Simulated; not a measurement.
# SiC (SiC (10-10), 2 layers): a single-point run

The task is a single-point run on SiC (SiC (10-10), 2 layers). The structure is shown as the input types it.

Program: an electronic-structure code. Level of theory: DFT, PBE, PAW with the program's default frozen-core files, scalar-relativistic. These are calculated values, not measurements.

### 1 The starting structure

It takes space group Pmn2_1 (No. 31, orthorhombic). The conventional cell has a = 5.843 Å, b = 31.922 Å, c = 9.589 Å, α = 90.00°, β = 90.00°, γ = 90.00°. Si (site symmetry m) is surrounded by 3 C at 3.58 to 3.60 Å. C (site symmetry m) is surrounded by 3 Si at 3.58 to 3.60 Å.

As a file:

```cif
data_structure
_symmetry_space_group_name_H-M 'Pmn2_1'
_symmetry_Int_Tables_number 31
_cell_length_a 5.8429
_cell_length_b 31.9224
_cell_length_c 9.5890
_cell_angle_alpha 90.000
_cell_angle_beta 90.000
_cell_angle_gamma 90.000
_cell_volume 1788.53
loop_
_atom_site_label
_atom_site_type_symbol
_atom_site_symmetry_multiplicity
_atom_site_Wyckoff_symbol
_atom_site_fract_x
_atom_site_fract_y
_atom_site_fract_z
_atom_site_occupancy
Si1 Si 2 a 0.50000 0.52642 0.56208 1
C1 C 2 a 0.50000 0.52642 0.93792 1
```

### 2 The run

Input file input.yaml:

```yaml
crystal:
  lattice:
    - [5.84287841, 0.0, 0.0]
    - [0.0, 9.58899271, 0.0]
    - [0.0, 0.0, 31.92238712]
  atoms:
    - { symbol: Si, position: [0.75, 0.562081871, 0.473581335] }
    - { symbol: C, position: [0.75, 0.937918129, 0.473581335] }
    - { symbol: Si, position: [0.25, 0.062081871, 0.526418665] }
    - { symbol: C, position: [0.25, 0.437918129, 0.526418665] }
kpoints:
  mp_grid: { grid: [8, 5, 1] }
scf:
  occupations: { method: fermi_dirac, width: 0.02 }
  max_iter: 75
hamiltonian:
  xc: pbe
  pseudopotentials: { kind: paw }
output:
  forces: true
  stress: true
  eigenvalues: true
  populations: true
efield:
  axis: 3
  amplitude: 0
  dipole_correction: true
```

Started as:

```sh
dft run input.yaml --threads 1 --pin off --max-ram 3584MiB --backend cpu --events-out ev --progress --plain --runs-dir out
```

**Question.** How will this run end, and is anything wrong with its input?

The run converged and reported no error. Convergence says nothing about whether the input makes sense.

A unit slip: numbers in bohr are taken as ångström. The shortest distance in the input is 3.58 Å, between atoms 1 (Si) and 4 (C).

What to do: convert the lengths to the unit that the input reads.

Time and hardware: of two timed runs behind this (inputs of 4 atoms), the shorter took 5 s of wall time and the longer 30 s, on one thread of Intel Xeon 6975P-C (Granite Rapids). The hosts were shared, and the program was a development build.
